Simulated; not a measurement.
# LaGa2 (100): surface energy and levels, part 2 of 2

The task, for LaGa2: cut the (100) surface, relax it and get its surface energy and levels.

DFT PBE, scalar-relativistic, plane waves, PAW. Earlier steps stand in the parts before.

### 7 All atoms of the slab relaxed

Input file input.yaml:

```yaml
crystal:
  lattice:
    - [4.3323827579, 0.0, 0.0]
    - [0.0, 4.4600118358, 0.0]
    - [0.0, 0.0, 25.0052094061]
  atoms:
    - { symbol: Ga, position: [0.0, 0.5, 0.2999375002] }
    - { symbol: La, position: [0.5, 0.0, 0.3499531251] }
    - { symbol: Ga, position: [0.0, 0.5, 0.3999687501] }
    - { symbol: Ga, position: [0.5, 0.5, 0.449984375] }
    - { symbol: La, position: [0.0, 0.0, 0.5] }
    - { symbol: Ga, position: [0.5, 0.5, 0.550015625] }
    - { symbol: Ga, position: [0.0, 0.5, 0.6000312499] }
    - { symbol: La, position: [0.5, 0.0, 0.6500468749] }
    - { symbol: Ga, position: [0.0, 0.5, 0.7000624998] }
basis:
  ecutwfc: 420
kpoints:
  mp_grid: { grid: [8, 8, 1] }
hamiltonian:
  xc: pbe
scf:
  occupations: { method: gaussian, width: 0.1 }
output:
  forces: true
  eigenvalues: true
  write_density: true
  write_potential: true
  elf: true
  volumetric_format: npy
relax:
  adjacent_minimum: "off"
  f_tol: 0.02
  max_steps: 60
efield:
  axis: 3
  dipole_correction: true
  ramp_width: 0.04
```

Launch:

```console
$ dft run input.yaml --threads 4 --pin off --max-ram 10240MiB --backend cpu --events-out ev --progress --plain --runs-dir out
```

Standard output:

```text
Warning: RAYON_NUM_THREADS=4 ignored (pool sized by the plan → 4); use --threads N
Engine: dft, x86_64-unknown-linux-gnu
Pseudopotentials: kind: paw
Pseudopotential: Ga, paw, valence charge 13, recommended cutoff 420 eV (normal), Ga.paw
Pseudopotential: La, paw, valence charge 11, recommended cutoff 420 eV (normal), La.paw
Functional definition: PBE
  parameter kappa = 0.804
  parameter beta = 0.06672455060314922
  exchange = pbe_x(kappa = kappa, mu = beta*pi^2/3)
  correlation = pbe_c(beta = beta)
Crystal: 9 atoms, lattice volume = 483.163 Å³
Basis set: ecut = 420 eV, 9503 PW (Γ), exchange–correlation on 60×60×360 points (8 copies of the dense FFT grid, shifted against one another)
Bands: 67, of which v1, the nominal top of the filled ones, is band 56 counted from 1 (55 counted from 0)
Symmetry: 4 space group operations
k-points: 25 of 64
Non-local potential: Ga, projectors of the file, l = 0: 2, l = 1: 2, l = 2: 3, l = 3: 1
Non-local potential: La, projectors of the file, l = 0: 3, l = 1: 2, l = 2: 2, l = 3: 3
PAW form: soft (Blöchl's): semilocal exchange-correlation on the pseudo side does not see the compensation charge
PAW one-centre angular grid: Ga, 590 points (default); XC on 64 Gauss nodes
PAW one-centre angular grid: La, 590 points (default); XC on 64 Gauss nodes
Initial density: superposition of atomic densities (neutral atoms: chi_scale 0, normalization atom), corrected by the library's trained network
Initial wavefunctions: pseudopotential atomic-orbital guess
Functional: x = pbe(κ = 0.804, μ = 0.2195149727645171), c = pbe(β = 0.06672455060314922)
SCF iter   1: F=—  HF=-41451.571598 eV  |F-HF|=—  |Δ(HF+E_count)|=         —  Δρ=2.54e-3  dr2=3.23e-1  ethr=1.77e-3  p=0.000 e·Å  D=1.66e-13 V/Å  ΔV_dip=-0.00 eV  dr2_dipole=6.69e-8  V_vac-E_F(+/−)=4.39/4.39 eV  ⟨swp⟩=7.0  Hψ=6618  notcnv=0
efield: sawtooth ramp at fractional position 0.9800 (placed from the atoms, in the widest stretch of the axis that holds none; the zero of the levels goes with the place), width 0.0400; the density the first Hamiltonian is built on has a dipole p = 0.000 e·Å; the dipole correction subtracts the counter field D = 1.66e-13 V/Å, which shifts the + side's vacuum level by -0.00 eV against the − side's; the planar-averaged density in the ramp window peaks in size at 8.4e-6 e/Å³
preconditioner: auto → LDOS  [metal: Δε(μ)=0.044 eV  Ē_g=13.145 eV  σ=0.100 eV  W_gap=0.24  n_scr=88 (ndim 8)  ℏωp=17.3 eV  f_vac=0.481  D(μ)=7.55/eV (n_scr^D=40)  β→1.0]
SCF iter   2: F=—  HF=-41451.544551 eV  |F-HF|=—  |Δ(HF+E_count)|=   2.70e-2  Δρ=1.01e-3  dr2=1.10e-2  ethr=2.91e-4  p=0.000 e·Å  D=6.06e-6 V/Å  ΔV_dip=-0.00 eV  dr2_dipole=1.90e-8  V_vac-E_F(+/−)=4.48/4.48 eV  ⟨swp⟩=3.2  Hψ=2678  notcnv=0  defer=121
SCF iter   3: F=—  HF=-41451.543954 eV  |F-HF|=—  |Δ(HF+E_count)|=   5.97e-4  Δρ=5.83e-4  dr2=4.13e-3  ethr=9.89e-6  p=-0.000 e·Å  D=-3.77e-7 V/Å  ΔV_dip=0.00 eV  dr2_dipole=4.13e-8  V_vac-E_F(+/−)=4.48/4.48 eV  ⟨swp⟩=2.4  Hψ=3097  notcnv=0  defer=121
SCF iter   4: F=—  HF=-41451.543307 eV  |F-HF|=—  |Δ(HF+E_count)|=   6.48e-4  Δρ=2.41e-4  dr2=1.02e-3  ethr=3.72e-6  p=-0.000 e·Å  D=-6.65e-8 V/Å  ΔV_dip=0.00 eV  dr2_dipole=2.20e-9  V_vac-E_F(+/−)=4.49/4.49 eV  ⟨swp⟩=2.0  Hψ=2797  notcnv=0  defer=111
SCF iter   5: F=—  HF=-41451.543170 eV  |F-HF|=—  |Δ(HF+E_count)|=   1.36e-4  Δρ=6.27e-5  dr2=6.69e-5  ethr=9.21e-7  p=0.000 e·Å  D=4.24e-7 V/Å  ΔV_dip=-0.00 eV  dr2_dipole=1.31e-10  V_vac-E_F(+/−)=4.50/4.50 eV  ⟨swp⟩=2.0  Hψ=2876  notcnv=0  defer=111
SCF iter   6: F=-41451.543175 eV  HF=-41451.543175 eV  |F-HF|=2.43e-7  |Δ(HF+E_count)|=   4.51e-6  Δρ=2.03e-5  dr2=4.16e-6  ethr=9.01e-9  p=0.000 e·Å  D=2.32e-7 V/Å  ΔV_dip=-0.00 eV  dr2_dipole=3.72e-11  V_vac-E_F(+/−)=4.50/4.50 eV  ⟨swp⟩=26.3  Hψ=21477  notcnv=0
SCF 1 converged in 6 iterations: F = -41451.543175 eV  dr2 = 4.16e-6
relax step   1: F+E_penalty+E_count = -41451.54317520 eV  Δ(F+E_penalty+E_count) = +0.000e0 eV  max|allowed force component| = 1.926e-1 eV/Å  Δτ_max = 0.0000 Å  (6 SCF iters, dr2 threshold 1.00e-5 eV, accepted)
[... 13 lines left out ...]
relax step   2: F+E_penalty+E_count = -41451.56805813 eV  Δ(F+E_penalty+E_count) = -2.488e-2 eV  max|allowed force component| = 8.588e-2 eV/Å  Δτ_max = 0.1152 Å  (7 SCF iters, dr2 threshold 2.32e-6 eV, accepted)
[... 9 lines left out ...]
relax step   3: F+E_penalty+E_count = -41451.56935294 eV  Δ(F+E_penalty+E_count) = -1.295e-3 eV  max|allowed force component| = 3.284e-2 eV/Å  Δτ_max = 0.0116 Å  (6 SCF iters, dr2 threshold 4.61e-7 eV, accepted)
[... 9 lines left out ...]
relax step   4: F+E_penalty+E_count = -41451.56958910 eV  Δ(F+E_penalty+E_count) = -2.362e-4 eV  max|allowed force component| = 8.881e-4 eV/Å  Δτ_max = 0.0056 Å  (6 SCF iters, accepted)
WARN: The output density's exchange-correlation potential varies sharply where the density is thin. Do not read a vacuum level from v_tot or v_xc, or from such a field of the output density. On a cell that repeats whose density bears no net charge and no dipole along the vacuum's axis use v_es (v_loc + v_h of the components); under efield.dipole_correction with no amplitude use v_es + v_field, which holds any external_charges[].barrier, or the levels of the report's work_function block, which leave it out; under a non-zero efield.amplitude the vacuum is tilted and has no level; on a cell that repeats and bears such a dipole with no correction it is tilted too, and efield.dipole_correction with no amplitude gives each side of its ramp a level where efield: is served; in a cell that repeats whose density bears a net charge (total_charge, or a fill off its count) it is curved and has none; of a slab under crystal.periodic whose density bears no net charge use v_es, which has a level on each side, short of where the two are joined; of another it falls or rises all the way out and has none; of a slab beside external_charges read slab_vacuum_level instead, which it has where they leave it neutral. The grid or the basis barely resolves most such structure, and the values can differ between equally converged runs; as a rule a tighter scf.convergence.dr2_threshold does not remove it. Where the density itself ripples (under the LDA too) a higher basis.ecutwfc lessens it. The files hold the spikes' plane waves up to the density's cutoff. Files: v_tot_of_output_density and the like, and their columns of v_z.tsv (output.write_potential); v_xc_of_output_density and the like, and their columns of v_comp_z.tsv (output.write_potential_components). Measured: with its Gaussian average of σ = 0.25 Å subtracted twice, the exchange-correlation potential is over 0.1 eV at 318 of the grid points where the equally averaged density (valence and model cores) is under 1e-3 e/Å³, and 0.769 eV at the most among them, at an averaged density of 2.9e-8 e/Å³. The input density's (outcome.potential() and, of a run that writes arrays, v_tot and v_xc) is over 0.1 eV, so measured, at 4 points of its own thin density, 0.120 eV at the most. See output.write_potential in the manual, Limitations
SCF converged after 6 iterations
Free energy (F): -41451.569589 eV
Harris-Foulkes:  -41451.569589 eV  (|F-HF|=1.76e-8)
Internal energy: -41451.529521 eV  (E = F + TS)
E sigma→0 (E₀):  -41451.549555 eV
Entropy (-TS):   -0.040069 eV (-4.452 meV/atom)
Fermi energy:    2.298825 eV
Dipole field:    D = -0.000000 V/Å  (p = -0.000000 e·Å, saw-weighted, corrected)
Work function:   Φ+ = 4.4589 eV   Φ− = 4.4589 eV
Levels:          The Fermi level and band energies are counted from a zero that moves with the ramp; work functions are not
--- Per-component energies (eV) ---
  E_band       = -1173.012570
  E_kinetic    = 1260.230375
  E_local      = -83768.312437  (includes V_loc(G=0)·N_el)
  E_nonlocal   = 2816.863696
  E_hartree    = 40965.729148
  E_xc         = -830.350509
  E_vxc        = -786.631155  (∫ρ·V_xc dr)
  E_paw        = -28163.249905  (= ΣΔE_a)
  E_vpaw       = -2626.623237  (= ΣTr[D̂ρ^β])
  E_aug_tail   = -0.000675  (compensation charges beyond the density's cutoff)
  E_efield     = 0.000000  (sawtooth field / dipole correction)
  E_vefield    = 0.000000  (∫n·V_field dr)
  E_ewald      = 26267.560787
  E_smearing   = -0.040069  (= −TS)
  E_closure    = -0.000000  (closes the sum)
  Σ components = -41451.569589   (vs F -41451.569589, Δ=0.00e0)
--- Forces (eV/Å), atoms counted from 1 ---
  atom   1  Ga     0.00000000     0.00000000     0.00087029
  atom   2  La    -0.00000000     0.00000000    -0.00054811
  atom   3  Ga     0.00000000     0.00000000     0.00088812
  atom   4  Ga    -0.00000000     0.00000000    -0.00035009
  atom   5  La    -0.00000000     0.00000000    -0.00000010
  atom   6  Ga     0.00000000     0.00000000     0.00035015
  atom   7  Ga    -0.00000000     0.00000000    -0.00088800
  atom   8  La     0.00000000     0.00000000     0.00054814
  atom   9  Ga    -0.00000000     0.00000000    -0.00087037
  max |Σ_I F_I| component: 2.31e-8 eV/Å
--- Band table (eV; the first three rows and the last of 25) ---
  k-point 0: bands = ["-30.5829", "-30.5828", "-30.2469", "-14.3560", "-14.3290", "-14.1935", "-14.1932", "-14.1188", "-14.1177", "-13.9648", "-13.9262", "-13.8363", "-12.2226", "-12.2032", "-12.1715", "-12.1374", "-12.1276", "-12.0873", "-12.0872", "-12.0847", "-12.0841", "-12.0800", "-12.0780", "-12.0641", "-12.0611", "-12.0500", "-12.0268", "-12.0239", "-12.0082", "-11.9885", "-11.8868", "-11.8743", "-11.8352", "-11.8217", "-11.8155", "-11.7878", "-11.7789", "-11.7728", "-11.7673", "-11.7638", "-11.7233", "-11.7218", "-6.2240", "-5.4375", "-4.0828", "-3.0787", "-1.3049", "0.4693", "1.5981", "1.6796", "1.7129", "1.7161", "1.9540", "2.0431", "2.2770", "2.3204", "3.3152", "3.3340", "3.5111", "3.5361", "3.5989", "3.7909", "3.8802", "3.9289", "3.9678", "3.9720", "4.0163"]
[... 3 lines left out ...]
--- Relaxed structure (4 steps of the walk, 4 accepted, 0 SCFs on fresh bases) ---
  F+E_penalty+E_count = -41451.56958910 eV   max|allowed force component| = 8.881e-4 eV/Å
  atoms:
    - { symbol: Ga, position: [-2.625556717355155e-18, 0.5, 0.2972059056449587] }
    - { symbol: La, position: [0.5, 0.0, 0.34593316551046926] }
    - { symbol: Ga, position: [-9.706512377410479e-19, 0.5, 0.3989588973634999] }
    - { symbol: Ga, position: [0.5, 0.5, 0.44948283606079714] }
    - { symbol: La, position: [1.050871776520559e-24, 0.0, 0.5000000010933132] }
    - { symbol: Ga, position: [0.5, 0.5, 0.5505171633510196] }
    - { symbol: Ga, position: [9.70650983960377e-19, 0.5, 0.6010411023724702] }
    - { symbol: La, position: [0.5, 0.0, 0.654066833996633] }
    - { symbol: Ga, position: [2.6255569593787235e-18, 0.5, 0.7027940946068396] }
```

It took 2.1 min on 4 threads of Intel Xeon at 2.70GHz, shared host; peak memory 1.5 GiB.

Step by step:

| step | E - E(step 1) (eV/cell) | largest force component (eV/Å) |
| --- | --- | --- |
| 1 | 0.0000 | 0.1926 |
| 2 | -0.0249 | 0.0859 |
| 3 | -0.0262 | 0.0328 |
| 4 | -0.0264 | 0.0009 |

Step 1 is the start.

This gives work function 4.46 eV.

Plane-averaged electrostatic potential energy of an electron across the slab, counted from the Fermi level:

(z (Å), V (eV)): (1.67, 4.46), (2.22, 4.46), (2.50, 4.46), (3.06, 4.46), (3.33, 4.46), (3.89, 4.46), (4.45, 4.44), (4.72, 4.43), (5.28, 4.35), (5.56, 4.24), (6.11, 3.61), (6.67, 1.21), (6.95, -0.70), (7.50, -3.65), (7.78, -5.30), (8.34, -7.52), (8.61, -7.11), (9.17, -6.55), (9.72, -3.58), (10.00, -2.70), (10.56, -2.34), (10.84, -2.27), (11.39, -3.48), (11.95, -6.75), (12.22, -7.15), (12.78, -7.15), (13.06, -6.75), (13.61, -3.48), (14.17, -2.27), (14.45, -2.34), (15.00, -2.70), (15.28, -3.58), (15.84, -6.55), (16.39, -7.11), (16.67, -7.52), (17.23, -5.30), (17.50, -3.65), (18.06, -0.70), (18.34, 1.21), (18.89, 3.61), (19.45, 4.24), (19.73, 4.35), (20.28, 4.43), (20.56, 4.44), (21.12, 4.46), (21.67, 4.46), (21.95, 4.46), (22.50, 4.46), (22.78, 4.46), (23.34, 4.46)

Density in a lattice plane of the grid's cell (edges 4.46 and 25.01 Å, at 0.000 of the third edge), which holds Ga and La.

Ten even steps from ' ' (-0.01 e/Å³) to '@' (42.16 e/Å³):
```
            
            
            
            
            
      @@    
            
      @@    
            
            
            
      @@    
            
      @@    
            
            
            
            
            
            
```
Columns run along the first of these edges and rows up along the second, over one cell in 6 and 20 even steps from the bottom left corner. Atoms in the plane (fractional): Ga at (0.50, 0.30), Ga at (0.50, 0.40), La at (0.00, 0.50), Ga at (0.50, 0.60), Ga at (0.50, 0.70).

ELF in the same plane.

Ten even steps from '0' (0.00) to '9' (0.82):
```
000000
000000
000000
002220
257575
463336
256565
362226
513431
091119
513431
362226
256565
463336
257575
002220
000000
000000
000000
000000
```
Columns run along the first of these edges and rows up along the second, over one cell in 6 and 20 even steps from the bottom left corner. Atoms in the plane (fractional): Ga at (0.50, 0.30), Ga at (0.50, 0.40), La at (0.00, 0.50), Ga at (0.50, 0.60), Ga at (0.50, 0.70).

Both are smooth fields of the valence electrons: close to the nuclei they are not physical.

The highest ELF values outside the cores: 0.63 beside Ga, off the lines to its neighbours, 1.5 Å from Ga; 0.56 between the atoms, 1.4 Å from Ga; 0.53 on the Ga–Ga line, 1.3 Å from Ga.

### 8 A further run, with the input changed

Changes to input.yaml since step 7:

```diff
@@ -23,2 +23,4 @@
   occupations: { method: gaussian, width: 0.1 }
+  convergence: { dr2_threshold: 0.0 }
+  max_iter: 50
 output:
@@ -26,6 +28,2 @@
   eigenvalues: true
-  write_density: true
-  write_potential: true
-  elf: true
-  volumetric_format: npy
 relax:
```

Launch:

```console
$ dft run input.yaml --threads 4 --pin off --max-ram 10240MiB --backend cpu --events-out ev --progress --plain --runs-dir out
```

Standard output:

```text
Error: invalid value for `scf.convergence.dr2_threshold`: must be finite and > 0; got 0 eV
```

Run time: 0.04 s. Hardware: 4 threads of Intel Xeon at 2.70GHz, shared host; peak memory 0.037 GiB.

### 9 What went wrong

The run ended at the input check. It says: «invalid value for `scf.convergence.dr2_threshold`: must be finite and > 0; got 0 eV»

Look at the input: scf.convergence.dr2_threshold is 0.0. A value lies outside the range that the key allows.

Remedy: delete scf.convergence.dr2_threshold (the default then holds).

### 10 What the (100) slab gives

γ = (E_slab − N E_bulk) / (2A); here N = 9 and A = 19.32 Å².

|  | as cut | relaxed |
| --- | --- | --- |
| surface energy, mean of both faces | 1.33 J/m² | 1.32 J/m² |
| work function | 4.50 eV | 4.46 eV |
| dipole along +c (e·Å/cell) | 0.000 | 0.000 |

Spacings of the planes, from the bottom up:

```csv
plane,atoms,"spacing to the next, as cut (Å)",relaxed (Å),change (%),rumpling (Å)
1,Ga,1.251,1.218,-2.6,0.000
2,La,1.251,1.326,+6.0,0.000
3,Ga,1.251,1.263,+1.0,0.000
4,Ga,1.251,1.263,+1.0,0.000
5,La,1.251,1.263,+1.0,0.000
6,Ga,1.251,1.263,+1.0,0.000
7,Ga,1.251,1.326,+6.0,0.000
8,La,1.251,1.218,-2.6,0.000
9,Ga,,,,0.000
```

### 11 Results

This closing draws on all 2 parts.

```
                                 quantity      value
surface energy, (100), cut with Ga on top  1.32 J/m²
 work function, (100), cut with Ga on top    4.46 eV
```

On (100) the top spacing contracts by 2.6 %, and relaxation gains 0.011 J/m² a face. Another spacing, gap 2 from the bottom, changes more, by +6.0 %. Spin-orbit coupling is left out for La.
